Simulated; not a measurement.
The following input was run with an electronic-structure code.

```yaml
crystal:
  lattice:
    - [5.708504, 0.227464, 0.226325]
    - [0.230981, 6.910213, 0.355255]
    - [0.232205, 0.354966, 6.908666]
  atoms:
    - { symbol: Al, position: [0.4875543335, 0.0539901793, 0.0474688219] }
    - { symbol: Al, position: [0.9951664707, 0.4455940235, 0.9450280582] }
    - { symbol: Al, position: [0.0092946906, 0.950738022, 0.4502067419] }
    - { symbol: Al, position: [0.5060028609, 0.4508323737, 0.9499280619] }
    - { symbol: Al, position: [0.50738107, 0.9506706251, 0.4443460469] }
    - { symbol: Al, position: [0.0013380522, 0.5499937762, 0.551734733] }
    - { symbol: Al, position: [0.2928822052, 0.7027843875, 0.1986127215] }
    - { symbol: Al, position: [0.4931769281, 0.5523912747, 0.553308822] }
    - { symbol: Ta, position: [0.983413298, 0.0426894795, 0.0546675861] }
    - { symbol: Ta, position: [0.2052765981, 0.3025377309, 0.2937436015] }
    - { symbol: Ta, position: [0.7087468548, 0.2998292693, 0.3008879732] }
    - { symbol: Ta, position: [0.2939897334, 0.2003683585, 0.6911194636] }
    - { symbol: Ta, position: [0.7985686904, 0.6957363655, 0.2035802449] }
    - { symbol: Ta, position: [0.7929249129, 0.1991581326, 0.7004435475] }
    - { symbol: Ta, position: [0.2087360705, 0.7985237247, 0.8004339219] }
    - { symbol: Ta, position: [0.7129014769, 0.7990793378, 0.7944343225] }
basis:
  ecutwfc: 420
kpoints:
  mp_grid: { grid: [5, 6, 5] }
hamiltonian:
  xc: pbe
scf:
  occupations: { method: gaussian, width: 0.1 }
  n_extra_bands: 8
output:
  forces: true
  stress: true
  eigenvalues: true
  populations: true
  dos:
    method: { smearing: { sigma: 0.1, scheme: gaussian } }
    projected: true
    de: 0.02
```

Command:
```bash
dft run input.yaml --threads 4 --pin off --max-ram 9216MiB --backend cpu --events-out ev --progress --plain --runs-dir out
```

The calculation used an electronic-structure code, DFT PBE, scalar-relativistic, plane waves, PAW.

Abridged output:

```
scf.n_extra_bands = 8 over 64 filled bands (N_el = 128.0): the run solves 72 bands
Pseudopotentials: kind: paw
Pseudopotential: Al, paw, valence charge 3, recommended cutoff 420 eV (normal)
Pseudopotential: Ta, paw, valence charge 13, recommended cutoff 420 eV (normal)
Functional definition: PBE
Crystal: 16 atoms, lattice volume = 271.117 Å³
Basis set: ecut = 420 eV, 5357 PW (Γ), exchange–correlation on 80×96×96 points (8 copies of the dense FFT grid, shifted against one another)
Bands: 72, of which v1, the nominal top of the filled ones, is band 64 counted from 1 (63 counted from 0)
Symmetry: 1 space group operations
Space group: P1 (ITA 1), of the structure as read, at distance tolerance 6.5e-5 Å
k-points: 76 of 150 (time reversal used)
Initial density: superposition of atomic densities (neutral atoms: chi_scale 0, normalization atom), corrected by the library's trained network
Initial wavefunctions: pseudopotential atomic-orbital guess
Functional: x = pbe(κ = 0.804, μ = 0.21951497), c = pbe(β = 0.06672455)
SCF iter   1: F=—  HF=-83761.002728 eV  |F-HF|=—  |Δ(HF+E_count)|=         —  Δρ=4.49e-3  dr2=1.10e-1  ethr=1.77e-3  ⟨swp⟩=6.7  Hψ=23881  notcnv=0
SCF iter   2: F=—  HF=-83760.994377 eV  |F-HF|=—  |Δ(HF+E_count)|=   8.35e-3  Δρ=2.31e-3  dr2=1.55e-2  ethr=8.61e-5  ⟨swp⟩=2.0  Hψ=6982  notcnv=0  defer=1
SCF iter   3: F=—  HF=-83760.992738 eV  |F-HF|=—  |Δ(HF+E_count)|=   1.64e-3  Δρ=9.18e-4  dr2=3.40e-3  ethr=1.21e-5  ⟨swp⟩=2.4  Hψ=6977  notcnv=0  defer=1
SCF iter   4: F=—  HF=-83760.992245 eV  |F-HF|=—  |Δ(HF+E_count)|=   4.93e-4  Δρ=1.61e-4  dr2=1.41e-4  ethr=2.66e-6  ⟨swp⟩=2.0  Hψ=7544  notcnv=0  defer=1
SCF iter   5: F=—  HF=-83760.992228 eV  |F-HF|=—  |Δ(HF+E_count)|=   1.61e-5  Δρ=6.79e-5  dr2=2.31e-5  ethr=1.10e-7  ⟨swp⟩=2.0  Hψ=7753  notcnv=0  defer=1
SCF iter   6: F=—  HF=-83760.991909 eV  |F-HF|=—  |Δ(HF+E_count)|=   3.20e-4  Δρ=1.92e-5  dr2=2.29e-6  ethr=1.81e-8  ⟨swp⟩=2.0  Hψ=7739  notcnv=0  defer=1
SCF iter   7: F=—  HF=-83760.991908 eV  |F-HF|=—  |Δ(HF+E_count)|=   3.03e-7  Δρ=6.71e-6  dr2=2.02e-7  ethr=1.79e-9  ⟨swp⟩=2.0  Hψ=7024  notcnv=0  defer=1
SCF iter   8: F=-83760.991908 eV  HF=-83760.991908 eV  |F-HF|=3.06e-8  |Δ(HF+E_count)|=   2.11e-8  Δρ=2.32e-6  dr2=3.58e-8  ethr=7.81e-11  ⟨swp⟩=10.6  Hψ=21113  notcnv=0
SCF 1 converged in 8 iterations: F = -83760.991908 eV  dr2 = 3.58e-8
SCF converged after 8 iterations
Free energy (F): -83760.991908 eV
Harris-Foulkes:  -83760.991908 eV  (|F-HF|=3.06e-8)
Internal energy: -83760.956352 eV  (E = F + TS)
E sigma→0 (E₀):  -83760.974130 eV
Entropy (-TS):   -0.035556 eV (-2.222 meV/atom)
Fermi energy:    13.903527 eV
--- Per-component energies (eV) ---
  E_band       = -1141.979974
  E_kinetic    = 3115.530469
  E_local      = -7345.921920  (includes V_loc(G=0)·N_el)
  E_nonlocal   = 200.374604
  E_hartree    = 2845.115057
  E_xc         = -2067.975073
  E_vxc        = -1867.244302  (∫ρ·V_xc dr)
  E_paw        = -70913.513941  (= ΣΔE_a)
  E_vpaw       = -934.945515  (= ΣTr[D̂ρ^β])
  E_aug_tail   = 0.001170  (compensation charges beyond the density's cutoff)
  E_ewald      = -9594.566718
  E_smearing   = -0.035556  (= −TS)
--- Forces (eV/Å), atoms counted from 1 ---
  atom   1  Al     0.00631042    -0.02564605    -0.00632045
  atom   2  Al     0.01182180    -0.00541357     0.00464900
  atom   3  Al    -0.00853657    -0.00282133     0.00616140
  atom   4  Al    -0.01431695     0.02750380     0.00923867
  atom   5  Al     0.00165604    -0.01458285    -0.02049637
  atom   6  Al     0.02332481    -0.00851592     0.00654923
  atom   7  Al    -0.00579477    -0.00427829    -0.02846128
  atom   8  Al     0.00045942    -0.00614753    -0.01664887
  atom   9  Ta     0.03350993    -0.03487870     0.00640249
  atom  10  Ta    -0.03927496    -0.01610385    -0.03079639
  atom  11  Ta     0.04055688     0.02067371    -0.02224998
  atom  12  Ta    -0.03084468     0.00768308     0.01012426
  atom  13  Ta    -0.00415869     0.05417841    -0.00851776
  atom  14  Ta     0.00777718    -0.02216650    -0.00420217
  atom  15  Ta    -0.05762661     0.03261468    -0.02279789
  atom  16  Ta     0.03513750    -0.00211589     0.11736330
--- Stress (GPa, compression-positive) ---
       -0.231252       0.120062       0.138484
        0.120062       0.140967       0.060143
        0.138484       0.060143       0.006379
  P = ⅓ Tr σ = -0.0280 GPa (-0.280 kbar)
--- Band table (eV; the first three rows and the last of 76) ---
  k-point 0: bands = ["-53.7114", "-53.6807", "-53.6634", "-53.6263", "-53.6098", "-53.5510", "-53.5030", "-53.4713", "-20.6061", "-20.5640", "-20.5258", "-20.4734", "-20.4642", "-20.4497", "-20.4282", "-20.3765", "-20.3472", "-20.3338", "-20.2611", "-20.2219", "-20.1345", "-20.1101", "-20.0823", "-20.0409", "-19.9544", "-19.9439", "-19.9050", "-19.7833", "-19.7407", "-19.6897", "-19.6551", "-19.6293", "3.9737", "6.6959", "7.0518", "7.5993", "8.1324", "8.2753", "8.6139", "8.6372", "8.8447", "9.6149", "10.0083", "10.1725", "10.4502", "10.5735", "10.7611", "11.0090", "11.3598", "11.4044", "11.5207", "11.8430", "12.0072", "12.0907", "12.2321", "12.2946", "12.4513", "12.5369", "12.7084", "13.033 ...
  k-point 1: bands = ["-53.7113", "-53.6808", "-53.6630", "-53.6272", "-53.6093", "-53.5505", "-53.5042", "-53.4706", "-20.6107", "-20.5568", "-20.5266", "-20.4813", "-20.4590", "-20.4449", "-20.4219", "-20.3809", "-20.3430", "-20.3290", "-20.2656", "-20.2232", "-20.1400", "-20.1118", "-20.0917", "-20.0448", "-19.9646", "-19.9348", "-19.8883", "-19.7806", "-19.7457", "-19.6908", "-19.6542", "-19.6314", "4.1262", "6.1018", "7.3491", "7.5339", "8.0278", "8.5262", "8.6656", "8.8654", "9.0321", "9.3841", "9.6760", "10.3207", "10.4027", "10.5796", "10.7425", "11.0478", "11.2797", "11.3878", "11.6926", "11.8402", "11.9799", "12.0635", "12.1839", "12.2990", "12.5294", "12.6249", "12.7226", "12.8713 ...
  k-point 2: bands = ["-53.7111", "-53.6811", "-53.6624", "-53.6286", "-53.6085", "-53.5497", "-53.5060", "-53.4695", "-20.6169", "-20.5432", "-20.5311", "-20.4917", "-20.4454", "-20.4358", "-20.4184", "-20.3898", "-20.3368", "-20.3190", "-20.2743", "-20.2266", "-20.1455", "-20.1233", "-20.0999", "-20.0500", "-19.9657", "-19.9358", "-19.8604", "-19.7764", "-19.7561", "-19.6926", "-19.6527", "-19.6347", "4.5615", "5.2868", "7.4455", "7.8034", "7.9552", "8.5695", "8.6320", "8.8772", "9.0766", "9.5616", "9.8728", "9.9954", "10.2160", "10.6635", "10.8410", "11.0821", "11.2972", "11.3561", "11.5418", "11.8298", "11.9961", "12.0896", "12.2091", "12.3584", "12.5163", "12.6177", "12.8663", "12.9244" ...
  k-point 75: bands = ["-53.7099", "-53.6710", "-53.6624", "-53.6252", "-53.6154", "-53.5517", "-53.5080", "-53.4736", "-20.5292", "-20.5103", "-20.4449", "-20.4240", "-20.4021", "-20.3778", "-20.3501", "-20.3124", "-20.2774", "-20.2570", "-20.2317", "-20.1905", "-20.1486", "-20.1083", "-20.0970", "-20.0723", "-20.0177", "-19.9954", "-19.9617", "-19.9122", "-19.8921", "-19.8420", "-19.7276", "-19.7049", "5.0979", "5.9111", "6.7880", "7.2305", "7.7739", "8.1408", "8.4509", "9.0533", "9.4797", "9.6816", "9.8798", "10.1567", "10.5080", "10.7279", "10.9081", "11.4155", "11.4363", "11.6558", "11.9117", "12.1298", "12.2985", "12.3450", "12.5035", "12.6085", "12.7146", "12.8045", "12.8705", "13.085 ...
--- Löwdin populations: 16 sites ---
  site symbol q [e]
     0     Al      3.2226
     1     Al      3.2256
     2     Al      3.1763
     3     Al      3.1376
     4     Al      3.1181
     5     Al      3.1582
     6     Al      3.0660
     7     Al      3.1270
     8     Ta     12.7007
     9     Ta     12.7417
    10     Ta     12.7586
    11     Ta     12.7236
    12     Ta     12.7708
    13     Ta     12.7678
    14     Ta     12.7647
    15     Ta     12.7368
  spilling = 0.006281 (of n_electrons = 128.000000)
```

The calculation finished and met its thresholds.

Time: 63 s on 4 threads of Arm Neoverse V1, with other jobs on the host, peak memory 1.3 GiB.

Spin-orbit coupling is left out, which matters for the bands of heavy elements.